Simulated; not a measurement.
**Guessed and relaxed cells of TaGe3W2**

The guess for TaGe3W2 was proposed by analogy with related compounds (P4/mmm, No. 123). Its size is a guess.

start.cif

```cif
data_structure
_symmetry_space_group_name_H-M 'P4/mmm'
_symmetry_Int_Tables_number 123
_cell_length_a 3.2600
_cell_length_b 3.2600
_cell_length_c 9.7700
_cell_angle_alpha 90.000
_cell_angle_beta 90.000
_cell_angle_gamma 90.000
_cell_volume 103.83
loop_
_atom_site_label
_atom_site_type_symbol
_atom_site_symmetry_multiplicity
_atom_site_Wyckoff_symbol
_atom_site_fract_x
_atom_site_fract_y
_atom_site_fract_z
_atom_site_occupancy
Ta1 Ta 1 a 0.00000 0.00000 0.00000 1
Ge1 Ge 2 h 0.50000 0.50000 0.16667 1
Ge2 Ge 1 d 0.50000 0.50000 0.50000 1
W1 W 2 g 0.00000 0.00000 0.33333 1
```

These are results of DFT PBE, scalar-relativistic, plane waves, PAW, not measurements. Cutoff 420 eV, Gaussian smearing, Γ-centred meshes. Cell and atoms relax first on a coarse mesh, the cell is then made exact in the group found at 0.06 to 0.08 Å, and last on a converged mesh; the steps can't lower the symmetry of their start. No spin polarisation.

end.cif

```cif
data_structure
_symmetry_space_group_name_H-M 'P4/mmm'
_symmetry_Int_Tables_number 123
_cell_length_a 3.1542
_cell_length_b 3.1542
_cell_length_c 9.5389
_cell_angle_alpha 90.000
_cell_angle_beta 90.000
_cell_angle_gamma 90.000
_cell_volume 94.91
loop_
_atom_site_label
_atom_site_type_symbol
_atom_site_symmetry_multiplicity
_atom_site_Wyckoff_symbol
_atom_site_fract_x
_atom_site_fract_y
_atom_site_fract_z
_atom_site_occupancy
Ta1 Ta 1 a 0.00000 0.00000 0.00000 1
Ge1 Ge 2 h 0.50000 0.50000 0.18083 1
Ge2 Ge 1 d 0.50000 0.50000 0.50000 1
W1 W 2 g 0.00000 0.00000 0.33580 1
```

The symmetry stays P4/mmm (No. 123). The volume per atom shrinks by 8.6 %, from 17.3 to 15.8 Å³. The shortest distance goes from 2.82 Å (Ge–W and Ta–Ge) to 2.68 Å (Ge–W).

| Quantity | Value |
| --- | --- |
| Volume per atom | 15.82 Å³ |
| Density | 13.41 g/cm³ |
| Formation energy | +0.26 eV/atom |
| Gap on the 10×10×4 mesh of the 6-atom cell | 0 eV (a metal) |

The zero of energy is the elements' standard structures at the same level; no fitted shifts are applied. It can't be a ground state, since the elements alone are lower.

The last run used Gaussian smearing of 0.10 eV. These runs have no spin–orbit coupling, which can matter for Ta and W. Symmetry constrained the relaxation, so the result can be a saddle point. Another cell of the same search, in P6_3/mcm, lies 147 meV/atom lower, so this cell isn't the stable form at this level.

Time and hardware: 3 of the runs behind this (PBE cell relaxation; inputs of 6 to 12 atoms) needed 13 to 78 s of wall time each, on one thread of Intel Xeon 6975P-C (Granite Rapids). Launch command: `dft run input.yaml --threads 1 --pin off --max-ram 2560MiB --backend cpu --events-out ev --progress --plain --runs-dir out`. The hosts were shared with other jobs. The program was a development build.
